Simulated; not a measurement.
**Relaxing W₃Cl**

Method: DFT PBE, scalar-relativistic, plane waves, PAW. Cutoff 420 eV, Γ-centred k mesh, Gaussian smearing, no spin polarisation in the final step.

The start puts W₃Cl on the ReO3 structure type (Pm-3m, No. 221), with Cl in place of Re, W in place of O, at a guessed volume.

```
CELL_PARAMETERS angstrom
4.53716 0.00000 0.00000
0.00000 4.53716 0.00000
0.00000 0.00000 4.53716
ATOMIC_POSITIONS crystal
W 0.50000 0.00000 0.00000
W 0.00000 0.50000 0.00000
W 0.00000 0.00000 0.50000
Cl 0.00000 0.00000 0.00000
```

Cell and atoms relax at zero pressure; the relaxation can't lower the symmetry of the start. After a coarse first stage the cell is made exact in the group found at 0.06 Å.

Energies over the elements count from the elements' standard structures at the same level (Cl₂ as a molecule), with no empirical corrections.

(1) Describe the relaxed structure.

(2) What are its volume, energy, density and gap?

Results:

(1) It keeps Pm-3m (No. 221). The result has the ReO3 structure. Conventional cell: a = 4.390 Å. Around W lie 2 Cl at 2.20 Å; Cl has 6 W at 2.20 Å.

Space group Pm-3m (No. 221). a = 4.390 Å, b = 4.390 Å, c = 4.390 Å, α = 90.00°, β = 90.00°, γ = 90.00°
```tsv
atom	site	symmetry	x	y	z
W	3d	4/mm.m	0.5000	0.0000	0.0000
Cl	1a	m-3m	0.0000	0.0000	0.0000
```

(2) The volume per atom is 21.16 Å³, the density is 11.52 g/cm³ and the energy over the elements is 2.57 eV/atom. The gap on the 10×10×10 mesh is 0 eV (a metal).

The final run used a 10×10×10 mesh on its 4-atom cell and 0.10 eV smearing. For metals, differences of a few meV/atom aren't resolved. Spin–orbit coupling is left out. Symmetry constrained the relaxation, so the result can be a saddle point.

Cost: 3 runs of about 0.49 core-minutes in all, on Intel Xeon Platinum 8259CL (Skylake/Cascade Lake) (shared hosts).